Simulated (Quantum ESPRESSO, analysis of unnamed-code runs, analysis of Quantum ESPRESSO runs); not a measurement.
# Substitutional Se in Si: charge-transition level, PBE (Quantum ESPRESSO), part 5 of 6

Subject: substitutional Se in Si. Wanted: its charge-transition level, in one set-up (PBE, JTH 2.0 PBE, 32-site cell, PBE lattice, k: the single point 1/4 1/4 1/4 then 2x2x2 shifted, dielectric constants 11.7 and 11.7 (handbook)). The model is a cell of 32 host atoms with 1 Si taken out and 1 Se put in. The level is the Fermi energy at which two charge states have equal formation energy, after a correction for the images of the charge. Other potentials or another program check that the number doesn't hang on one set of files.

Quantum ESPRESSO 7.5; PBE, JTH 2.0 PBE, 32-site cell, PBE lattice, k: the single point 1/4 1/4 1/4 then 2x2x2 shifted, dielectric constants 11.7 and 11.7 (handbook).

So far: The starting structure; Relaxation, charge +2; Single point, charge +2; Relaxation, charge +1; Single point, charge +1.

## 6. Relaxation, charge 0

Level of this step: Quantum ESPRESSO plane-wave DFT, PBE, JTH 2.0 PBE potentials; relaxation of all atoms of a defect supercell (Quantum ESPRESSO).

The input, pw.in:

```
&CONTROL
  calculation = 'relax'
  prefix = 'pwscf'
  outdir = './tmp'
  pseudo_dir = './pseudo'
  tprnfor = .true.
  disk_io = 'low'
  nstep = 70
  forc_conv_thr = 0.00078
  etot_conv_thr = 0.0001
/
&SYSTEM
  ibrav = 0
  nat = 32
  ntyp = 2
  ecutwfc = 36
  ecutrho = 216
  nbnd = 69
  occupations = 'smearing'
  smearing = 'fd'
  degauss = 0.00073499
  nosym = .true.
/
&ELECTRONS
  conv_thr = 3d-08
  electron_maxstep = 100
  mixing_beta = 0.5
/
&IONS
  ion_dynamics = 'bfgs'
/
ATOMIC_SPECIES
Si    28.0850 Si.GGA_PBE-JTH.UPF
Se    78.9710 Se.GGA_PBE-JTH.UPF
CELL_PARAMETERS angstrom
  -5.4694086371    5.4694086371    5.4694086371
   5.4694086371   -5.4694086371    5.4694086371
   5.4694086371    5.4694086371   -5.4694086371
ATOMIC_POSITIONS crystal
Si    -0.0030309426   -0.0058744934    0.4948308434
Si    -0.0034028818    0.2480261708    0.2526878911
[... 1 atom line left out ...]
Si    -0.0022477347    0.7508237454    0.7541206931
Si     0.2557420412    0.0003584433    0.2515187631
[... 1 atom line left out ...]
Si     0.2524951335    0.4961279226    0.7501800216
Si     0.2532578548    0.7517935294    0.5062398244
[... 2 atom lines left out ...]
Se     0.4950501439    0.5007277312    0.5001436981
Si     0.5001426016    0.7465213500    0.2529674160
[... 1 atom line left out ...]
Si     0.7493810533    0.2499686571    0.5050304339
Si     0.7493269542    0.4944205245    0.2496824538
[... 7 atom lines left out ...]
Si     0.2437824041    0.4962416572    0.4953670661
[... 2 atom lines left out ...]
Si     0.5036690856    0.2472516316    0.5007684704
Si     0.4971040919    0.5022366300    0.2465867031
[... 4 atom lines left out ...]
Si     0.7552691606    0.7547322812    0.7556654324
K_POINTS crystal
1
0.25 0.25 0.25 1.0
```

The run is started by

```sh
$ OMP_NUM_THREADS=1 mpirun -n 4 pw.x -in pw.in > pw.out
```

Log:

```text
[banner, memory and clock lines left out]
          URL

     file Si.GGA_PBE-JTH.UPF: wavefunction(s)  0S 0P renormalized
     file Se.GGA_PBE-JTH.UPF: wavefunction(s)  0S 4P 0P renormalized

     bravais-lattice index     =            0
     lattice parameter (alat)  =      17.9019  a.u.
     unit-cell volume          =    4416.4947 (a.u.)^3
     number of atoms/cell      =           32
     number of atomic types    =            2
     number of electrons       =       130.00
     number of Kohn-Sham states=           69
     kinetic-energy cutoff     =      36.0000  Ry
     charge density cutoff     =     216.0000  Ry
     scf convergence threshold =      3.0E-08
     mixing beta               =       0.5000
     number of iterations used =            8  plain     mixing
     energy convergence thresh.=      1.0E-04
     force convergence thresh. =      7.8E-04
     Exchange-correlation= SLA PW PBX PBC
                           (   1   4   3   4   0   0   0)
     nstep                     =           70

     celldm(1)=  17.901930  celldm(2)=   0.000000  celldm(3)=   0.000000
     celldm(4)=   0.000000  celldm(5)=   0.000000  celldm(6)=   0.000000

     crystal axes: (cart. coord. in units of alat)
               a(1) = (  -0.577350   0.577350   0.577350 )
               a(2) = (   0.577350  -0.577350   0.577350 )
               a(3) = (   0.577350   0.577350  -0.577350 )

     reciprocal axes: (cart. coord. in units 2 pi/alat)
               b(1) = ( -0.000000  0.866025  0.866025 )
               b(2) = (  0.866025 -0.000000  0.866025 )
               b(3) = (  0.866025  0.866025  0.000000 )

     PseudoPot. # 1 for Si read from file:
     Si.GGA_PBE-JTH.UPF
     Pseudo is Projector augmented-wave + core cor, Zval =  4.0
     Generated using ATOMPAW code
     Shape of augmentation charge: BESSEL
     Using radial grid of  988 points,  4 beta functions with:
                l(1) =   0
                l(2) =   0
                l(3) =   1
                l(4) =   1
     Q(r) pseudized with 0 coefficients

     PseudoPot. # 2 for Se read from file:
     Se.GGA_PBE-JTH.UPF
     Pseudo is Projector augmented-wave + core cor, Zval =  6.0
     Generated using ATOMPAW code
     Shape of augmentation charge: BESSEL
     Using radial grid of 1059 points,  4 beta functions with:
                l(1) =   0
                l(2) =   0
                l(3) =   1
                l(4) =   1
     Q(r) pseudized with 0 coefficients

     atomic species   valence    mass     pseudopotential
     Si                4.00    28.08500     Si( 1.00)
     Se                6.00    78.97100     Se( 1.00)

     No symmetry found

   Cartesian axes

     site n.     atom                  positions (alat units)
         1        Si     tau(   1) = (   0.2840490   0.2873324  -0.2908323  )
         2        Si     tau(   2) = (   0.2910521   0.0007268  -0.0046561  )
         3        Si     tau(   3) = (   0.2918818  -0.2920663   0.2911398  )
         4        Si     tau(   4) = (   0.8701778   0.0006058  -0.0032012  )
         5        Si     tau(   5) = (  -0.0022314   0.2926602   0.0026453  )
         6        Si     tau(   6) = (  -0.0043721   0.0022089   0.2867098  )
         7        Si     tau(   7) = (   0.5737781   0.2924552  -0.0008989  )
         8        Si     tau(   8) = (   0.5801074   0.0044480   0.2879890  )
         9        Si     tau(   9) = (  -0.2910538   0.2925908   0.2912956  )
        10        Si     tau(  10) = (   0.2879226   0.5807959  -0.0039266  )
        11        Se     tau(  11) = (   0.2920361   0.2854801   0.2861545  )
        12        Si     tau(  12) = (   0.2882976   0.0038040   0.5737110  )
        13        Si     tau(  13) = (   0.0032153   0.8689375   0.0030064  )
        14        Si     tau(  14) = (   0.0032436   0.5799153   0.2853954  )
        15        Si     tau(  15) = (  -0.0030161   0.2913245   0.5739237  )
        16        Si     tau(  16) = (  -0.0013890   0.0032237   0.8620838  )
        17        Si     tau(  17) = (   0.1459886   0.1393276  -0.1441586  )
[...]
25        Si     tau(  25) = (   0.1449619   0.7168297  -0.1423713  )
        26        Si     tau(  26) = (   0.1410761   0.4371615   0.1444255  )
        27        Si     tau(  27) = (   0.1453302   0.1394036   0.4346027  )
        28        Si     tau(  28) = (   0.1455672  -0.1492570   0.7231524  )
        29        Si     tau(  29) = (  -0.1481489   0.7213144   0.1479696  )
        30        Si     tau(  30) = (  -0.1429828   0.4374831   0.4305557  )
        31        Si     tau(  31) = (  -0.1401726   0.1422077   0.7192437  )
        32        Si     tau(  32) = (   0.4359737   0.4365936   0.4355161  )

     number of k points=     1  Fermi-Dirac smearing, width (Ry)=  0.0007
                       cart. coord. in units 2pi/alat
        k(    1) = (   0.4330127   0.4330127   0.4330127), wk =   2.0000000

     Dense  grid:   236601 G-vectors     FFT dimensions: (  90,  90,  90)

     Smooth grid:   128951 G-vectors     FFT dimensions: (  72,  72,  72)

     Check: negative core charge=   -0.000010

     Initial potential from superposition of free atoms

     starting charge     129.9826, renormalised to     130.0000

     negative rho (up, down):  1.857E-01 0.000E+00
     Starting wfcs are  256 randomized atomic wfcs
     Checking if some PAW data can be deallocated...

     Self-consistent Calculation

     iteration #  1     ecut=    36.00 Ry     beta= 0.50
     Davidson diagonalization with overlap
     ethr =  1.00E-02,  avg # of iterations =  2.0

     Threshold (ethr) on eigenvalues was too large:
     Diagonalizing with lowered threshold

     Davidson diagonalization with overlap
     ethr =  7.47E-04,  avg # of iterations =  4.0

     negative rho (up, down):  1.880E-01 0.000E+00

     total energy              =   -1637.53714917 Ry
     estimated scf accuracy    <       1.07024249 Ry

     iteration #  2     ecut=    36.00 Ry     beta= 0.50
     Davidson diagonalization with overlap
     ethr =  8.23E-04,  avg # of iterations =  6.0

     negative rho (up, down):  1.862E-01 0.000E+00

     total energy              =   -1637.49221356 Ry
     estimated scf accuracy    <       0.33852322 Ry

     iteration #  3     ecut=    36.00 Ry     beta= 0.50
     Davidson diagonalization with overlap
     ethr =  2.60E-04,  avg # of iterations =  4.0

     negative rho (up, down):  1.834E-01 0.000E+00

     total energy              =   -1637.51578303 Ry
     estimated scf accuracy    <       0.13594065 Ry

     iteration #  4     ecut=    36.00 Ry     beta= 0.50
[...]
atom    9 type  1   force =    -0.00016764    0.00058323   -0.00015639
     atom   10 type  1   force =    -0.00035119   -0.00009306    0.00009087
     atom   11 type  2   force =     0.00002753    0.00065065   -0.00009846
     atom   12 type  1   force =    -0.00016557    0.00079926   -0.00043631
     atom   13 type  1   force =     0.00019762    0.00042154    0.00001717
     atom   14 type  1   force =     0.00047325   -0.00056556   -0.00025886
     atom   15 type  1   force =     0.00029621   -0.00019073   -0.00021049
     atom   16 type  1   force =    -0.00039045   -0.00020701    0.00010986
[...]
Total force =     0.003181     Total SCF correction =     0.000025
     Energy error            =      4.6E-05 Ry
     Gradient error          =      8.0E-04 Ry/Bohr

     number of scf cycles    =  13
     number of bfgs steps    =  12

     energy             old  =   -1637.5995060344 Ry
     energy             new  =   -1637.5995515414 Ry

     CASE: energy            _new < energy            _old

     new trust radius        =       0.0021296214 bohr
     new conv_thr            =       0.0000000003 Ry

ATOMIC_POSITIONS (crystal)
Si              -0.0002558513       -0.0006079758        0.5001741399
Si              -0.0035637165        0.2476632956        0.2485879478
Si              -0.0002859409        0.4998485765        0.0008686290
Si               0.0030447603        0.7508477071        0.7520032692
Si               0.2482684328       -0.0032791448        0.2487807525
Si               0.2475291183        0.2476408072       -0.0029808883
Si               0.2481730613        0.4994681942        0.7524166978
Si               0.2483561685        0.7514048069        0.5007190492
Si               0.4997443547       -0.0004632373        0.0003848626
Si               0.4996344463        0.2482295669        0.7526364221
Se               0.4995945251        0.4996205441        0.5003730882
Si               0.4995532210        0.7514415264        0.2489606345
Si               0.7510920433        0.0026056628        0.7517719492
Si               0.7518379720        0.2481120593        0.5007331587
Si               0.7516573414        0.4993908884        0.2493312149
Si               0.7510493693        0.7508972982        0.0040118167
[...]
NEW-OLD atomic charge density approx. for the potential

     Check: negative core charge=   -0.000010

     negative rho (up, down):  1.807E-01 0.000E+00

     Self-consistent Calculation

     iteration #  1     ecut=    36.00 Ry     beta= 0.50
     Davidson diagonalization with overlap
     ethr =  1.00E-06,  avg # of iterations =  2.0

     Threshold (ethr) on eigenvalues was too large:
     Diagonalizing with lowered threshold

     Davidson diagonalization with overlap
     ethr =  6.09E-10,  avg # of iterations =  7.0

     negative rho (up, down):  1.807E-01 0.000E+00

     total energy              =   -1637.59956286 Ry
     estimated scf accuracy    <       0.00000182 Ry

     iteration #  2     ecut=    36.00 Ry     beta= 0.50
     Davidson diagonalization with overlap
     ethr =  1.40E-09,  avg # of iterations =  3.0

     negative rho (up, down):  1.807E-01 0.000E+00

     total energy              =   -1637.59956307 Ry
     estimated scf accuracy    <       0.00000080 Ry

     iteration #  3     ecut=    36.00 Ry     beta= 0.50
     Davidson diagonalization with overlap
     ethr =  6.14E-10,  avg # of iterations =  3.0

     negative rho (up, down):  1.807E-01 0.000E+00

     total energy              =   -1637.59956321 Ry
     estimated scf accuracy    <       0.00000015 Ry

     iteration #  4     ecut=    36.00 Ry     beta= 0.50
     Davidson diagonalization with overlap
     ethr =  1.15E-10,  avg # of iterations =  2.0

     negative rho (up, down):  1.807E-01 0.000E+00

     total energy              =   -1637.59956323 Ry
     estimated scf accuracy    <       0.00000003 Ry

     iteration #  5     ecut=    36.00 Ry     beta= 0.50
     Davidson diagonalization with overlap
     ethr =  1.95E-11,  avg # of iterations =  6.0

     negative rho (up, down):  1.807E-01 0.000E+00

     total energy              =   -1637.59956325 Ry
     estimated scf accuracy    <       0.00000001 Ry

     iteration #  6     ecut=    36.00 Ry     beta= 0.50
     Davidson diagonalization with overlap
     ethr =  8.05E-12,  avg # of iterations =  3.0

     negative rho (up, down):  1.807E-01 0.000E+00

     total energy              =   -1637.59956326 Ry
     estimated scf accuracy    <          7.4E-10 Ry

     iteration #  7     ecut=    36.00 Ry     beta= 0.50
     Davidson diagonalization with overlap
     ethr =  5.71E-13,  avg # of iterations =  9.0

     negative rho (up, down):  1.807E-01 0.000E+00

     End of self-consistent calculation

          k = 0.4330 0.4330 0.4330 ( 16100 PWs)   bands (ev):

    -7.8882  -4.9743  -4.9734  -4.9732  -4.4466  -3.1763  -3.1752  -3.1737
    -3.0812  -3.0809  -3.0795  -3.0744  -3.0741  -3.0447  -3.0434  -3.0430
    -1.2878  -0.3318  -0.3312  -0.3293  -0.2510  -0.2502  -0.2493  -0.2485
    -0.2480  -0.2474  -0.2470  -0.2465   1.9343   1.9350   1.9369   1.9375
     2.3007   2.3010   2.3020   2.5333   2.5683   2.5689   2.5694   2.6392
     2.6396   2.6409   2.6423   2.6427   3.5832   3.5837   3.5839   3.8676
     3.8690   3.8695   3.8960   3.8973   3.9103   3.9829   3.9833   3.9844
     5.0972   5.0979   5.0986   5.3213   5.3225   5.3417   5.3425   5.3431
     6.5626   7.4246   7.4265   7.4285   7.6130

     the Fermi energy is     6.9770 ev

!    total energy              =   -1637.59956326 Ry
     total all-electron energy =     -1637.599563 Ry
     estimated scf accuracy    <          1.6E-10 Ry
     smearing contrib. (-TS)   =       0.00000000 Ry
     internal energy E=F+TS    =   -1637.59956326 Ry

     The total energy is F=E-TS. E is the sum of the following terms:
     one-electron contribution =      88.74726681 Ry
     hartree contribution      =      19.68145943 Ry
     xc contribution           =    -154.96708318 Ry
     ewald contribution        =    -276.60674110 Ry
     one-center paw contrib.   =   -1314.45446522 Ry

     convergence has been achieved in   7 iterations

     negative rho (up, down):  1.807E-01 0.000E+00

     Forces acting on atoms (cartesian axes, Ry/au):

[...]
atom   25 type  1   force =     0.00015194   -0.00031327    0.00009084
     atom   26 type  1   force =    -0.00037860   -0.00022085   -0.00000608
     atom   27 type  1   force =     0.00002848   -0.00024228    0.00022847
     atom   28 type  1   force =     0.00012720    0.00008842   -0.00003836
     atom   29 type  1   force =     0.00008596   -0.00011022    0.00014995
     atom   30 type  1   force =     0.00012080    0.00019310    0.00028813
     atom   31 type  1   force =     0.00028681    0.00021815    0.00002119
     atom   32 type  1   force =    -0.00014642   -0.00004959    0.00016654

     Total force =     0.002143     Total SCF correction =     0.000020
     Energy error            =      1.2E-05 Ry
     Gradient error          =      5.7E-04 Ry/Bohr

     bfgs converged in  14 scf cycles and  13 bfgs steps
     (criteria: energy <  1.0E-04 Ry, force <  7.8E-04 Ry/Bohr)

     End of BFGS Geometry Optimization

     Final energy             =   -1637.5995632582 Ry

     File ./tmp/pwscf.bfgs deleted, as requested
Begin final coordinates

ATOMIC_POSITIONS (crystal)
[...]
Si               0.4998477098       -0.0011423408        0.7517081941
Si               0.5000696007        0.2301706107        0.5009785725
Si               0.4996064171        0.4994489689        0.2305463847
Si               0.4995807111        0.7506988750       -0.0002755633
Si               0.7509493563       -0.0013729668        0.5003845898
Si               0.7477728313        0.2481172221        0.2493580465
Si               0.7507833559        0.4994934782        0.0000049399
Si               0.7695105077        0.7692134090        0.7704996835
End final coordinates
```

Hardware: 4 MPI ranks of Arm Neoverse V1, shared host.

The steps of the relaxation:

```tsv
step	energy less that of the first step (eV)
0	0.0000
1	-0.4898
2	-0.7526
3	-0.8549
4	-0.8833
5	-0.9113
6	-0.9249
7	-0.9269
8	-0.9287
9	-0.9300
10	-0.9308
11	-0.9317
12	-0.9323
13	-0.9325
```

The atoms that moved most (Å):

```tsv
atom	dx	dy	dz	length
Si23	0.122	-0.065	-0.087	0.163
Si27	-0.117	-0.059	0.086	0.157
Si26	-0.073	0.075	-0.114	0.155
Si32	0.082	0.080	0.076	0.138
Si25	-0.002	0.061	-0.035	0.070
Si12	0.008	-0.052	0.046	0.070
Si19	0.021	-0.006	-0.066	0.070
Si7	0.054	-0.030	-0.018	0.064
```

The relaxed structure:

```
CELL_PARAMETERS angstrom
-5.46941 5.46941 5.46941
5.46941 -5.46941 5.46941
5.46941 5.46941 -5.46941
ATOMIC_POSITIONS crystal
Si 0.99974 0.99939 0.50017
Si 0.99644 0.24766 0.24859
Si 0.99971 0.49985 0.00087
Si 0.00304 0.75085 0.75200
Si 0.24827 0.99672 0.24878
Si 0.24753 0.24764 0.99702
Si 0.24817 0.49947 0.75242
Si 0.24836 0.75140 0.50072
Si 0.49974 0.99954 0.00038
Si 0.49963 0.24823 0.75264
Se 0.49959 0.49962 0.50037
Si 0.49955 0.75144 0.24896
Si 0.75109 0.00261 0.75177
Si 0.75184 0.24811 0.50073
Si 0.75166 0.49939 0.24933
Si 0.75105 0.75090 0.00401
Si 0.00065 0.00030 0.25221
Si 0.00024 0.25161 0.00118
Si 0.99899 0.49955 0.75196
Si 0.99898 0.75071 0.50059
Si 0.25179 0.00040 0.00111
Si 0.24823 0.24813 0.74838
Si 0.22993 0.49947 0.50058
Si 0.24863 0.74804 0.24968
Si 0.49985 0.99886 0.75171
Si 0.50007 0.23017 0.50098
Si 0.49961 0.49945 0.23055
Si 0.49958 0.75070 0.99972
Si 0.75095 0.99863 0.50038
Si 0.74777 0.24812 0.24936
Si 0.75078 0.49949 0.00000
Si 0.76951 0.76921 0.77050
```

Neighbours of Se11 at the end:

```tsv
atom	distance (Å)
Si23	2.555
Si27	2.556
Si26	2.556
Si32	2.557
Si5	3.890
Si13	3.891
Si8	3.891
Si15	3.891
Si2	3.892
Si12	3.892
Si6	3.893
Si4	3.894
Si7	3.894
Si16	3.896
Si10	3.896
Si14	3.896
```

From the first step to the last the energy fell by 0.932 eV, and the largest move was 0.16 Å (Si23). Judged within 0.08 Å, the space group went from P1 to I-43m.

(Part 5 of 6 ends here.)

[Logs are printed without paths, hosts, clocks, repeated set-up lines and the standing remarks that a program may print on its own settings, such as how far it seeks lower states.]

[Hosts, paths, dates, database ids (printed as entryN), source tags and the programs' standing remarks are cut or masked in the printed files.]

[For some hosts the program warned that the k-mesh of the response run may be too coarse for force constants and the static dielectric constant; such warnings are not shown here.]
